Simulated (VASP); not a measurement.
## YN: single point with PBE

YN:

```xyz
4
Lattice="4.0188 0.0000 0.0000 -2.0094 3.4804 0.0000 0.0000 0.0000 4.9043" Properties=species:S:1:pos:R:3 pbc="T T T"
Y     0.0000    2.3203   -0.3061
Y     2.0094    1.1601    2.1461
N     0.0000    2.3203    2.1452
N     2.0094    1.1601    4.5974
```

The cell was built by a generator and needn't be a form met in nature.

```json
{"Program": "VASP 6.6.1", "Task": "single point", "Functional": "PBE", "Potentials or basis": "VASP PAW PBE potentials, release 64 (Y_sv, N)", "Cutoff": "520 eV", "k mesh": "12 × 12 × 6", "Occupations": "fermi-dirac, width 0.02 eV", "Spin": "no spin polarisation", "Dipole correction": "no", "Further INCAR settings": "ALGO = Fast; EDIFF = 1e-06; NBANDS = 24"}
```

The pressure is 0.7 GPa. The band gap on the k mesh is 0.72 eV, indirect (least direct gap 0.98 eV).

Stress tensor (GPa, compression positive):
```
0.65 0.00 0.00
0.00 0.65 0.00
0.00 0.00 0.82
```

Levels at points of the mesh, in eV from the valence-band top:
```csv
k point,band 12,band 13,band 14,band 15,band 16,band 17,band 18,band 19,band 20,band 21
"(0.00, 0.00, 0.00)",-2.20,-1.99,-1.99,-1.27,0.00,1.90,3.04,3.04,5.10,6.05
"(0.50, 0.00, 0.00)",-1.64,-1.26,-1.20,-1.03,-0.63,2.01,2.64,2.90,5.33,5.49
"(0.00, 0.00, 0.50)",-2.47,-2.34,-2.34,-2.34,-2.34,3.43,3.43,5.53,5.53,5.53
"(0.50, 0.00, 0.50)",-3.21,-1.88,-1.88,-1.16,-1.16,3.29,3.29,4.81,4.81,5.95
```

Run time: 90 s on 1 thread of Intel(R) Xeon(R) 6975P-C (Granite Rapids), with other jobs on the host, peak memory 0.27 GiB.

A k mesh can miss the band edges.
